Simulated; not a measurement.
All numbers below come from DFT PBE, scalar-relativistic, plane waves, PAW. Settings: cutoff 420 eV, Γ-centred meshes spaced at most about 0.3 Å⁻¹, and about 0.25 Å⁻¹ or finer for metals (2π included), Gaussian smearing. No spin polarisation in the final relaxations.

All energies are static (0 K, no zero-point motion). All come from trial cells, and lower structures may exist.

Question: These unrelaxed guesses for Al₃SiNi are each relaxed within their symmetry. Order them by the energy at which they end, lowest first.
A.

Space group Pm-3m (No. 221). a = 4.014 Å, b = 4.014 Å, c = 4.014 Å, α = 90.00°, β = 90.00°, γ = 90.00°
| atom | site | symmetry | x | y | z |
| --- | --- | --- | --- | --- | --- |
| Al | 3c | 4/mm.m | 0.0000 | 0.5000 | 0.5000 |
| Si | 1b | m-3m | 0.5000 | 0.5000 | 0.5000 |
| Ni | 1a | m-3m | 0.0000 | 0.0000 | 0.0000 |

B.

Space group Pm-3m (No. 221). a = 4.109 Å, b = 4.109 Å, c = 4.109 Å, α = 90.00°, β = 90.00°, γ = 90.00°
```json
{"atom": "Al", "site": "3c", "symmetry": "4/mm.m", "x": "0.0000", "y": "0.5000", "z": "0.5000"}
{"atom": "Si", "site": "1a", "symmetry": "m-3m", "x": "0.0000", "y": "0.0000", "z": "0.0000"}
{"atom": "Ni", "site": "1b", "symmetry": "m-3m", "x": "0.5000", "y": "0.5000", "z": "0.5000"}
```

C.

Space group P4mm (No. 99). a = 4.401 Å, b = 4.401 Å, c = 4.142 Å, α = 90.00°, β = 90.00°, γ = 90.00°
```
atom  site  symmetry       x       y       z
  Al    2c      2mm. 0.5000  0.0000  0.6209
  Al    1b       4mm  0.5000  0.5000  0.3936
  Si    1b       4mm  0.5000  0.5000  0.8658
  Ni    1a       4mm  0.0000  0.0000  0.0478
```

Answer: C (ends in P4mm, 0 meV/atom), B (ends in Pm-3m, antiperovskite type, 69 meV/atom), A (ends in Pm-3m, antiperovskite type, 0.77 eV/atom). Even the lowest end lies +0.11 eV/atom against the elements.

Trial moments died out on the coarse mesh in P4mm and Pm-3m; another magnetic start might hold. Cells relaxed within their symmetry can be saddle points. Some types were kept out of the candidates beforehand, so the set may lack a known form.

Wall-clock times with 5 atoms in the input, where recorded: PBE single point (3 runs), 2.6 to 11 s each; PBE cell relaxation (3 runs), 12 to 35 s each. They ran on one thread of Intel Xeon 6975P-C (Granite Rapids). Launch command: `dft run input.yaml --threads 1 --pin off --max-ram 2560MiB --backend cpu --events-out ev --progress --plain --runs-dir out`. The times give a sense of scale, and aren't a controlled comparison. The hosts were shared with other jobs. The program was a development build.
